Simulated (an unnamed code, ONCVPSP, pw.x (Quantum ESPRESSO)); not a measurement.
Equation-of-state test of one ONCV potential (W)

| Property | Result |
| --- | --- |
| Element | W |
| Generator | ONCVPSP 4.0.1 |
| Type | optimised norm-conserving Vanderbilt (ONCV) |
| Functional | PBE |
| Relativity | scalar-relativistic |
| Frozen core | [Kr] 4d10 4f14 |
| Valence charge | 14 |
| Reference configuration | 5s2 5p6 5d4 6s1.5 6p0.5 |
| Partial waves | 5s+6s: rc 1.55 bohr, ncon 5, nbas 8, qcut 5.9 1/bohr, 2 projectors; 5p+6p: rc 2.15 bohr, ncon 4, nbas 8, qcut 6.7 1/bohr, 2 projectors; 5d: rc 2.65 bohr, ncon 4, nbas 8, qcut 6.2 1/bohr, 2 projectors, debl 3.7 Ha |
| Local potential | polynomial inside 1.10 bohr (lpopt 5, dvloc0 0 Ha) |
| Core correction | Teter function fitted to the true core (icmod 2), fcfact 0.7 |

Crystal test: bcc W in pw.x 7.5, no spin, 14³ k-points, Fermi–Dirac smearing 0.01 Ry, cutoffs 165/660 Ry. The reference is all-electron LAPW (unnamed code) with the same functional, mesh and smearing; V0 and B0 come from Birch–Murnaghan fits to the pressures at five volumes. Errors are pseudo minus all-electron; Δ is the rms difference of the E(V) curves that follow from these fits, minima aligned, over ±6 % about the mean V0. Mesh and smearing are coarse, so the numbers serve the comparison and aren't converged zero-temperature values; the lattice is a test structure that the element need not adopt.

All-electron: a0 = 3.184 Å (V0 = 16.15 Å³/atom), B0 = 300.6 GPa.

Problem. How far does the potential miss the all-electron equation of state?

Solution. mean pressure error (GPa): -3.42; a0 (Å): 3.172; a0 error (%): -0.38; B0 error (%): -0.4; Δ (meV/atom): 12.2.

```
V (Å³/atom)  P all-electron (GPa)  P pseudo (GPa)
     15.323                 17.51           13.28
     15.727                  8.35            4.59
     16.130                  0.30           -3.06
     16.533                 -6.79           -9.80
     16.936                -13.02          -15.74
```

Problem. At the middle volume, how do free energy and pressure move when the wave cutoff is lowered (ecutrho kept at four times it)?

Solution.

```tsv
cutoff (Ry)	shift of F (meV/atom)	shift of P (GPa)
74	+111.4	-0.76
99	+90.3	-1.36
132	+13.7	-1.08
```

The run at the middle volume (104 k-points, 8 iterations) took about 2.8 min on one core of a shared host (Intel(R) Xeon(R) Processor @ 2.60GHz, 24 threads, 32 GiB, load 9).
